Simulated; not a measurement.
The elements of this relaxed trial crystal are hidden behind letters.

```
lattice vectors (Å)
   2.5049   -3.8443    0.0000
   2.5049    3.8443    0.0000
  -2.1835    0.0000    4.2085
fractional positions
X 0.3207 0.6793 0.0000
X 0.6793 0.3207 0.0000
X 0.5000 0.5000 0.5000
Z 0.6945 0.6945 0.2715
Z 0.5427 0.8816 0.7828
Z 0.1184 0.4573 0.2172
Z 0.4573 0.1184 0.2172
Z 0.8816 0.5427 0.7828
Z 0.3055 0.3055 0.7285
```

Computed with DFT PBE, scalar-relativistic, plane waves, PAW. Settings of the last relaxation (9-atom cell): 420 eV, 6×6×6 k points, Gaussian smearing of 0.02 eV, no spin polarisation.

- Space group: C2/m (No. 12)
- Conventional cell: a = 5.010 Å, b = 7.689 Å, c = 4.741 Å, β = 117.4°
- Volume per atom: 9.01 Å³
- Density: 3.69 g/cm³
- Formation energy: −2.500 eV/atom
- Gap on the 6×6×6 mesh of the 9-atom cell: 5.73 eV

Energies are uncorrected and count from the elements' standard states at the same level.

Q: X is a p-block element of period 3 and Z is a p-block element of period 2. Which elements are they?

A: X = Si, Z = O, so the formula is SiO2. Density times volume gives a mean mass of 3.69 × 9.01/1.6605 = 20.0 u per atom, and this set has 20.0 u. Around Si on a site of symmetry 2 lie 6 O at 1.77–1.83 Å; around Si on a site of symmetry 2/m lie 6 O at 1.76–1.82 Å; O on a site of symmetry m is surrounded by 3 Si at 1.76–1.83 Å; 1 more site not described. Other sets within the hints have nearly the same mass, so mass alone doesn't settle it; this one was computed.

Kohn–Sham gaps at this level usually fall short of measured ones. A later test with randomly moved atoms came back to the same energy, though modes that don't fit the test's cell weren't probed.

Wall time of the runs with 9 atoms in the input, where recorded: PBE single point, 3.8 s; PBE cell relaxation (2 runs), 32 to 58 s each. They ran on one thread of Intel Xeon Platinum 8259CL (Skylake/Cascade Lake). Launch command: `dft run input.yaml --threads 1 --pin off --max-ram 2560MiB --backend cpu --events-out ev --progress --plain --runs-dir out`. This isn't a like-for-like benchmark. The hosts were shared, and the program was a development build.
